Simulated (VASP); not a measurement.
Hf2O3:

```
Hf O
1.0
     5.11800    0.00000    0.00000
     0.00000    5.18570    0.00000
    -0.85866    0.00000    5.21387
Hf O
4 6
Direct
  0.27550 0.03970 0.20800
  0.72450 0.53970 0.29200
  0.72450 0.96030 0.79200
  0.27550 0.46030 0.70800
  0.55130 0.25810 0.01990
  0.55130 0.24190 0.51990
  0.44870 0.74190 0.98010
  0.92580 0.83160 0.15330
  0.92580 0.66840 0.65330
  0.07420 0.16840 0.84670
```

The cell was built by a generator and needn't be a form met in nature.

```yaml
Program: VASP 6.6.1
Task: relaxation of cell and atoms
Functional: PBE
Potentials_or_basis: VASP PAW PBE potentials, release 64 (Hf_pv, O)
Cutoff: 600 eV
k_mesh: 4 × 4 × 4
Occupations: gaussian, width 0.05 eV
Spin: no spin polarisation
```

At the start: pressure -3.3 GPa; volume 13.84 Å³/atom.

Question: Where does the relaxation end?

Answer: Over 38 steps the energy falls by 20.5 meV/atom and the volume is 13.46 Å³/atom (-2.7 %); space group P1 (No. 1, to 0.05 Å).

The path:
```csv
step,energy change (eV),largest force (eV/Å),pressure (GPa),volume (Å³)
1,0.0000,0.8643,-3.26,138.38
2,-0.0780,0.5528,4.86,132.80
3,-0.0969,0.4809,2.22,134.46
4,-0.1443,0.4985,-0.24,135.80
5,-0.1445,0.4760,-0.08,135.71
6,-0.1684,0.2379,-0.13,136.06
7,-0.1694,0.2501,-0.11,136.15
8,-0.1811,0.1813,0.00,136.13
9,-0.1825,0.2171,0.07,136.12
10,-0.1869,0.1100,0.08,136.23
11,-0.1869,0.1095,0.09,136.23
12,-0.1892,0.0772,-0.17,136.43
13,-0.1897,0.0725,-0.36,136.57
14,-0.1913,0.0652,0.08,136.27
15,-0.1914,0.0667,0.25,136.16
16,-0.1928,0.0753,0.03,136.22
17,-0.1932,0.0958,-0.13,136.27
18,-0.1947,0.0688,-0.09,136.17
19,-0.1954,0.0848,-0.04,136.07
20,-0.1969,0.0709,0.00,135.94
21,-0.1988,0.0860,0.06,135.66
22,-0.1974,0.1996,0.21,135.11
23,-0.1991,0.1169,0.10,135.50
24,-0.2000,0.1005,0.04,135.45
25,-0.2019,0.0854,-0.20,135.30
26,-0.2003,0.1871,-0.67,134.99
27,-0.2022,0.0973,-0.31,135.22
28,-0.2035,0.0953,0.07,134.85
29,-0.2037,0.0978,0.27,134.67
30,-0.2045,0.0515,0.06,134.71
31,-0.2046,0.0496,-0.04,134.73
32,-0.2047,0.0502,-0.06,134.73
33,-0.2049,0.0254,0.00,134.68
34,-0.2050,0.0227,0.02,134.63
35,-0.2050,0.0237,0.04,134.62
36,-0.2051,0.0142,-0.04,134.65
37,-0.2051,0.0143,-0.04,134.65
38,-0.2051,0.0092,0.03,134.61
```

Final structure:
```cif
data_structure
_symmetry_space_group_name_H-M 'P 1'
_symmetry_Int_Tables_number 1
_cell_length_a 5.0475
_cell_length_b 5.1994
_cell_length_c 5.1791
_cell_angle_alpha 90.922
_cell_angle_beta 97.920
_cell_angle_gamma 89.753
_cell_volume 134.61
loop_
_atom_site_label
_atom_site_type_symbol
_atom_site_fract_x
_atom_site_fract_y
_atom_site_fract_z
_atom_site_occupancy
Hf1 Hf 0.28303 0.04416 0.21129 1
Hf2 Hf 0.72309 0.55118 0.28830 1
Hf3 Hf 0.72533 0.96561 0.78570 1
Hf4 Hf 0.27178 0.46023 0.71443 1
O1 O 0.56132 0.26383 0.02092 1
O2 O 0.53813 0.23159 0.51579 1
O3 O 0.44970 0.75084 0.96876 1
O4 O 0.92450 0.85938 0.17852 1
O5 O 0.91277 0.63987 0.66589 1
O6 O 0.08746 0.14361 0.82359 1
```

The PBE cell relaxation behind this (10 atoms in its input) needed 68 min of wall time on one MPI rank of Intel Xeon Platinum 8375C (Ice Lake). Launch command: `mpirun -np 1 vasp_std > vasp.out`. The host was shared, so the time is rough.
